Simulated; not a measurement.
# EuCd in the CsCl-type structure

The computed numbers are results of PBEsol, scalar-relativistic (collinear spin) in a plane-wave PAW code at 420 eV, Γ-centred 8×8×8 mesh, 0.05 eV Gaussian smearing; PAW files: the program's generated set soft_2.

```
Eu Cd
1.0
     3.83322    0.00000    0.00000
     0.00000    3.83322    0.00000
     0.00000    0.00000    3.83322
Eu Cd
1 1
Direct
  0.00000 0.00000 0.00000
  0.50000 0.50000 0.50000
```

The cell came from substitution into a structure type; whether the compound takes it is for experiment to say.

Magnetic state: ferromagnetic, site spin moments Eu 6.83; Cd 0.05 μB.

The run above is the reference. The same cell was run again with other input settings; several of them aren't fit for production, so the rows show the settings' effect and aren't properties of the material.

| keys changed | outcome | ΔE (meV/atom) | P (GPa) | gap on the mesh (eV) | cell moment (μB) | largest force component (eV/Å) | SCF iterations | rough core-seconds | new warnings |
| --- | --- | --- | --- | --- | --- | --- | --- | --- | --- |
| none (reference) | converged | 0.0 | 0.0 | metal | 7.15 | 0.000 | – | – | – |

ΔE is the energy with the smearing extrapolated to zero. It is left out where the change alters the Hamiltonian or the spin treatment. The varied runs start from atomic densities (corrected by the program's trained start where that serves), with the default search for lower states unless a row changes it, while the reference went on from a saved state, so a magnet may end in another state whatever the setting.

Task: What happens with these changes: scf.occupations.width: 0.05 → null; scf.occupations.method: "gaussian" → "tetrahedron_uncorrected"; hamiltonian.xc: "pbesol" → "r2scan"?

Result: outcome converged, P (GPa) 2.5, gap on the mesh (eV) metal, cell moment (μB) 7.14, largest force component (eV/Å) 0.000, SCF iterations 24, rough core-seconds 60, new warnings band table not solved further; cutoff below recommended.

Task: What happens with these changes: hamiltonian.pseudopotentials: {"kind": "paw", "source": "jth"}; scf.occupations.width: 0.05 → 0.15?

Result: outcome refused, SCF iterations 0, rough core-seconds 0.1. Message: inconsistent input (hamiltonian.pseudopotentials.source, hamiltonian.xc, hamiltonian.pseudopotentials.xc_functional): this build's library has no table of `source: jth` for `kind: paw` and the PBEsol files: it has one for `kind: paw` and the PBE files, or for `kind: paw` and the LDA files. Leave `source` out

2 further runs (cut off, refused for memory, with changed atoms or starts, or in doubt) are left out.

Of the reference: Without a U the 4f levels of Eu lie too near the Fermi level, so their share of the states there, and what hangs on it, is overstated. No spin–orbit coupling, a notable omission for heavy elements. The run wasn't fully tested for a lower electronic state. Site moments are of spin, integrated over atomic spheres. No antiparallel order was tried.
